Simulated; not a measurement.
**Structure relaxation of VAs₂**

Computed with DFT PBE, scalar-relativistic, plane waves, PAW. Cutoff 420 eV, Γ-centred k mesh, Gaussian smearing, collinear spin, first started from parallel moments.

VAs₂ was placed on the cubic Laves (C15) structure type (Fd-3m, No. 227), with V in place of Mg, As in place of Cu, at a guessed volume.

```xyz
6
Lattice="0.0000 3.6432 3.6432 3.6432 0.0000 3.6432 3.6432 3.6432 0.0000" Properties=species:S:1:pos:R:3 pbc="T T T"
V     0.0000    0.0000    0.0000
V     1.8216    1.8216    1.8216
As    4.5540    4.5540    4.5540
As    4.5540    2.7324    2.7324
As    2.7324    2.7324    4.5540
As    2.7324    4.5540    2.7324
```

Steps on the 4×4×4 mesh (6 atoms). 5 of 5 steps are shown, and the free energy counts from the last. Trial steps that were taken back and renewals of the plane-wave basis can be among the rows.

| step | ΔF (meV/atom) | V (Å³/atom) | P (GPa) |
| --- | --- | --- | --- |
| 1 | 167.3 | 16.12 | 20.16 |
| 2 | 5.9 | 18.59 | 2.68 |
| 3 | 1.5 | 19.04 | 0.57 |
| 4 | 1.3 | 19.17 | -0.01 |
| 5 | 0.0 | 19.17 | 0.13 |

A final relaxation ran on a 8×8×8 mesh. The relaxed crystal, Fd-3m (No. 227):

Space group Fd-3m:1 (No. 227). a = 7.724 Å, b = 7.724 Å, c = 7.724 Å, α = 90.00°, β = 90.00°, γ = 90.00°
```
atom site symmetry x y z
   V    8b      -43m  0.0000  0.0000  0.5000
  As   16c      .-3m  0.1250  0.1250  0.1250
```

For VAs₂, the volume per atom is 19.20 Å³. The density is 5.79 g/cm³, the energy over the elements is 0.69 eV/atom and the gap on the 8×8×8 mesh is 0 eV (a metal). The net moment per atom is 1.02 μB and the largest site moment is 2.93 μB.

Energies over the elements count from the elements' standard structures at the same level, with no empirical corrections.

The final run used a 8×8×8 mesh on its 6-atom cell and 0.10 eV smearing. The k mesh leaves about 4 meV/atom of noise in metals.

A structure relaxed within its symmetry needn't be a true minimum.

Cost: 3 runs of about 1 core-minutes in all, on Intel Xeon 6975P-C (Granite Rapids) (shared hosts).